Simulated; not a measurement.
**Trial structures of Nb2B3: starts and ends**

Theory: DFT PBE, scalar-relativistic, plane waves, PAW. All cells share a 420 eV cutoff and Γ-centred k meshes spaced at most about 0.3 Å⁻¹ (about 0.25 or finer for metals, 2π included). No spin polarisation in the final relaxations.

Each guess was relaxed in cell and atoms at zero pressure, within the symmetry of its start. All energies are static (0 K, no zero-point motion). Coordination counts B atoms around Nb (those within 1.25 times the shortest such distance or 1.15 times the sum of covalent radii; a plus sign parts nearer from farther groups; a slash parts the counts of unlike sites).

```tsv
guess	made from	start group	V start (Å³/atom)	end group	V end (Å³/atom)	coordination at the end	gap on mesh (eV)	E over the lowest end (meV/atom)
1	random cell	Cmmm	11.1	?	?	?	?	?
2	random cell	P6/mmm	11.0	P6/mmm	14.9	Nb 2+3	0	1241
3	random cell	P4mm	10.9	P4mm	12.6	Nb 4	0	848
4	Fe3Ge2 type	P-6m2	10.5	P-6m2	11.4	Nb 8/3+6	0	0
```

Guess 1 as it starts:

```yaml
crystal:
  lattice:
    - [2.70063, -3.04744, 0.00000]
    - [2.70063, 3.04744, 0.00000]
    - [0.00000, 0.00000, 3.38135]
  atoms:
    - { symbol: Nb, position: [0.00000, 0.50000, 0.00000] }
    - { symbol: Nb, position: [0.50000, 0.00000, 0.00000] }
    - { symbol: B, position: [0.14862, 0.14862, 0.00000] }
    - { symbol: B, position: [0.85138, 0.85138, 0.00000] }
    - { symbol: B, position: [0.50000, 0.50000, 0.50000] }
```

Problem. Predict the end of this guess and its energy over the lowest end.

Solution. It ends in space group Cmmm (No. 65), with a = 5.009 Å, b = 8.824 Å, c = 2.736 Å, 12.1 Å³/atom and no gap. It lies 0.85 eV/atom over the lowest end, within the noise of guess 3 and below guess 2. Counting B atoms around Nb, this end has Nb 2 and the lowest (guess 4) has Nb 8/3+6. This end and the lowest (guess 4) both hold B–B pairs.

```cif
data_structure
_symmetry_space_group_name_H-M 'Cmmm'
_symmetry_Int_Tables_number 65
_cell_length_a 5.0090
_cell_length_b 8.8241
_cell_length_c 2.7363
_cell_angle_alpha 90.000
_cell_angle_beta 90.000
_cell_angle_gamma 90.000
_cell_volume 120.94
loop_
_atom_site_label
_atom_site_type_symbol
_atom_site_symmetry_multiplicity
_atom_site_Wyckoff_symbol
_atom_site_fract_x
_atom_site_fract_y
_atom_site_fract_z
_atom_site_occupancy
Nb1 Nb 4 e 0.25000 0.25000 0.00000 1
B1 B 4 g 0.18201 0.00000 0.00000 1
B2 B 2 c 0.50000 0.00000 0.50000 1
```

The zero of energy is the elements' standard structures at the same level; no fitted shifts are applied.

Problem. Is the lowest end bound against the elements?

Solution. No: its formation energy is +0.14 eV/atom. It can't be a ground state, since the elements alone are lower.

The k mesh leaves some 4 meV/atom of noise in the energy of each metallic cell. Cells relaxed within their symmetry can be saddle points. A lower structure may well exist outside this small set. Some candidate types were left out of the draw beforehand, so a known form may be missing.

Cost: 4 of the runs behind this (PBE cell relaxation; inputs of 5 atoms) took 27 s to 2.3 min of wall time each, on one thread of AMD EPYC 7R43 (Zen 3). Launch command: `dft run input.yaml --threads 1 --pin off --max-ram 2560MiB --backend cpu --events-out ev --progress --plain --runs-dir out`. The hosts were shared, so the times are rough. The program was a development build.
